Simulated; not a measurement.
Al3NiIr: competing structures

Level of theory: DFT PBE, scalar-relativistic, plane waves, PAW. Settings: cutoff 420 eV, Γ-centred meshes spaced at most about 0.3 Å⁻¹, and about 0.25 Å⁻¹ or finer for metals (2π included), Gaussian smearing. Spin is collinear in cells that carry moments; the others ran without spin or lost their moments.

Formation energies are uncorrected and refer to the elements' standard structures at the same level.

These are static total energies at zero pressure. Larger cells and other orderings weren't all tried, so the list isn't exhaustive. These runs have no spin–orbit coupling, which can matter for Ir. Another magnetic order may lie lower.

Invented guesses were relaxed alike, and ends that match in structure, energy and magnetic state were merged. ΔE counts from the first row. Coordination counts all near atoms (those within 1.25 times the shortest distance at each site; a plus sign parts nearer from farther groups). The ends were matched against large subsets of the Crystallography Open Database and the Materials Project, so a missing match doesn't prove that a structure is unreported.

```json
{"#": "1", "reached from": "InCo3N type (Pm-3m)", "type and space group": "antiperovskite, Pm-3m (No. 221)", "atoms": "5", "Å³/atom": "16.2", "coordination": "Al 2, Ni 6, Ir 12+8", "ΔE (meV/atom)": "0", "gap on mesh (eV)": "0.00", "moments": "none", "in databases": "no match"}
{"#": "2", "reached from": "CeRu3C type (Pm-3m)", "type and space group": "antiperovskite, Pm-3m (No. 221)", "atoms": "5", "Å³/atom": "20.3", "coordination": "Al 2, Ni 12+8, Ir 6", "ΔE (meV/atom)": "26", "gap on mesh (eV)": "0.00", "moments": "parallel, 0.5 μB", "in databases": "no match"}
{"#": "3", "reached from": "random cell", "type and space group": "P6/mmm (No. 191)", "atoms": "5", "Å³/atom": "21.8", "coordination": "Al 6, Ni 2, Ir 8", "ΔE (meV/atom)": "43", "gap on mesh (eV)": "0.00", "moments": "parallel, 1.0 μB", "in databases": "no match"}
```

The lowest: Space group Pm-3m (No. 221), cubic, a = 4.328 Å. Al has 2 Ni at 2.16 Å, 4 Ir at 3.06 Å and 8 Al at 3.06 Å; Ni has 6 Al at 2.16 Å; Ir is surrounded by 12 Al at 3.06 Å. Its energy over the elements is +0.18 eV/atom. It can't be a ground state, since the elements alone are lower. An observed structure of this formula, if there is one, may be missing.

```
Al Ni Ir
1.0
     4.32773    0.00000    0.00000
     0.00000    4.32773    0.00000
     0.00000    0.00000    4.32773
Al Ni Ir
3 1 1
Direct
  0.50000 0.50000 0.00000
  0.50000 0.00000 0.50000
  0.00000 0.50000 0.50000
  0.50000 0.50000 0.50000
  0.00000 0.00000 0.00000
```

The second: Space group Pm-3m (No. 221), cubic, a = 4.668 Å. Al has 2 Ir at 2.33 Å, 4 Ni at 3.30 Å and 8 Al at 3.30 Å; around Ir lie 6 Al at 2.33 Å; Ni has 12 Al at 3.30 Å. Counting all near atoms, the first has Al 2, Ni 6, Ir 12+8 and the second has Al 2, Ni 12+8, Ir 6. Cells relaxed within their symmetry can be saddle points. Some types were kept out of the candidates beforehand, so the set may lack a known form.
